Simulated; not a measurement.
All numbers below come from DFT PBE, scalar-relativistic, plane waves, PAW. All cells share a 420 eV cutoff and Γ-centred k meshes spaced at most about 0.3 Å⁻¹ (about 0.25 or finer for metals, 2π included). No spin polarisation.

Each guess is relaxed in cell and atoms at zero pressure, on a coarse mesh first where it starts far from rest and then on a converged one. The steps can't lower the symmetry of the start, but it can rise. Energies are static (0 K, no zero-point motion).

Two unrelaxed guesses for Al3BN2:

Guess 1.

```cif
data_structure
_symmetry_space_group_name_H-M 'P6/mmm'
_symmetry_Int_Tables_number 191
_cell_length_a 4.0481
_cell_length_b 4.0481
_cell_length_c 6.2171
_cell_angle_alpha 90.000
_cell_angle_beta 90.000
_cell_angle_gamma 120.000
_cell_volume 88.23
loop_
_atom_site_label
_atom_site_type_symbol
_atom_site_symmetry_multiplicity
_atom_site_Wyckoff_symbol
_atom_site_fract_x
_atom_site_fract_y
_atom_site_fract_z
_atom_site_occupancy
Al1 Al 2 d 0.33333 0.66667 0.50000 1
Al2 Al 1 a 0.00000 0.00000 0.00000 1
B1 B 1 b 0.00000 0.00000 0.50000 1
N1 N 2 c 0.33333 0.66667 0.00000 1
```

Guess 2.

```cif
data_structure
_symmetry_space_group_name_H-M 'Cmmm'
_symmetry_Int_Tables_number 65
_cell_length_a 6.5390
_cell_length_b 7.0179
_cell_length_c 3.5287
_cell_angle_alpha 90.000
_cell_angle_beta 90.000
_cell_angle_gamma 90.000
_cell_volume 161.94
loop_
_atom_site_label
_atom_site_type_symbol
_atom_site_symmetry_multiplicity
_atom_site_Wyckoff_symbol
_atom_site_fract_x
_atom_site_fract_y
_atom_site_fract_z
_atom_site_occupancy
Al1 Al 2 d 0.00000 0.00000 0.50000 1
Al2 Al 4 g 0.81618 0.00000 0.00000 1
B1 B 2 c 0.50000 0.00000 0.50000 1
N1 N 4 i 0.50000 0.34901 0.00000 1
```

Question: Where do they end, and which end is lower?

Answer: Guess 2 ends lower, by 0.45 eV/atom. Guess 1: P6/mmm at 14.7 Å³/atom → P6/mmm at 10.6 Å³/atom; Guess 2: Cmmm at 13.5 Å³/atom → Cmmm at 12.8 Å³/atom. Counting B or N atoms around Al (for each partner element, those within 1.25 times its shortest distance or 1.15 times the sum of covalent radii, where it is the nearest in units of that sum or under 1.3; a plus sign parts groups by distance over the sum of covalent radii; the shortest distance is added where it exceeds 1.18 times the sum of covalent radii; a slash parts the counts of unlike sites), the end of guess 1 has Al 2+3/2+6 and the end of guess 2 has Al 4/4 from 2.7 Å. End of guess 1. Conventional cell: a = 4.258 Å, c = 4.046 Å. Around Al on a site of symmetry -6m2 lie 2 N at 2.02 Å, 3 Al at 2.46 Å and 3 B at 2.46 Å; around B lie 2 Al at 2.02 Å and 6 Al at 2.46 Å; N is surrounded by 2 Al at 2.02 Å, 3 N at 2.46 Å and 3 Al at 2.46 Å; 1 more site not described. End of guess 2. Conventional cell: a = 5.305 Å, b = 5.320 Å, c = 5.454 Å. Al on a site of symmetry mmm is surrounded by 4 B at 2.65–2.66 Å, 4 N at 3.02 Å and 4 Al at 3.04 Å; B is surrounded by 4 Al at 2.65–2.66 Å, 4 Al at 3.02 Å and 4 N at 3.04 Å; N is surrounded by 4 Al at 1.88 Å, 4 N at 2.62–2.70 Å, 2 Al at 3.02 Å and 2 B at 3.04 Å; 1 more site not described.

Ends held by symmetry can be saddle points. Neither end is the lowest form computed: that has space group P-3m1 (No. 164) and lies 0.79 eV/atom below the better end. Even the lowest of the cells shown lies +0.19 eV/atom against the elements. Some types were kept out of the candidates beforehand, so the set may lack a known form.
